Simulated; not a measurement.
The calculation used an electronic-structure code, DFT PBE, scalar-relativistic, plane waves, PAW. Several structures of TiCuF₄ were relaxed, and the powder pattern of one of them was computed from 10° to 70° in 2θ (λ = 1.5406 Å; lines under 1 % are left out).

Cu Kα1 powder pattern (kinematic, no thermal factors).
| 2θ (°) | relative intensity |
| --- | --- |
| 24.95 | 3 |
| 30.07 | 100 |
| 33.42 | 2 |
| 35.57 | 3 |
| 39.46 | 5 |
| 42.16 | 1 |
| 49.60 | 58 |
| 51.10 | 1 |
| 51.18 | 27 |
| 57.68 | 14 |
| 60.51 | 24 |
| 62.52 | 2 |

Problem. Which structure gives it?
1. Space group P-42m (No. 111), tetragonal, a = 5.327 Å, c = 2.975 Å. Around Ti lie 4 F at 1.88 Å; around Cu lie 4 F at 2.09 Å; F is surrounded by 1 Ti at 1.88 Å and 1 Cu at 2.09 Å.
2. Space group Cmmm (No. 65), orthorhombic, a = 6.733 Å, b = 7.399 Å, c = 3.247 Å. Ti has 2 F at 1.93 Å and 4 F at 2.06 Å; Cu is surrounded by 4 F at 2.17 Å and 2 F at 2.44 Å; around F on a site of symmetry m2m lie 2 Ti at 2.06 Å and 1 Cu at 2.44 Å; 1 more site not described.
3. Space group P4/mmm (No. 123), tetragonal, a = 3.567 Å, c = 5.357 Å. Around Ti lie 8 F at 2.14 Å; Cu has 8 F at 2.33 Å; F has 2 Ti at 2.14 Å, 2 Cu at 2.33 Å, 1 F at 2.36 Å and 4 F at 2.52 Å.

Solution. 3. Its strongest line, at 2θ = 30.07°, has d = λ/(2 sin θ) = 2.969 Å and is the (1 0 1) reflection of the conventional P4/mmm cell with a = 3.567 Å, c = 5.357 Å. The others have their strongest lines at 23.6° (1); 24.0° (2).

The cells needn't be stable.
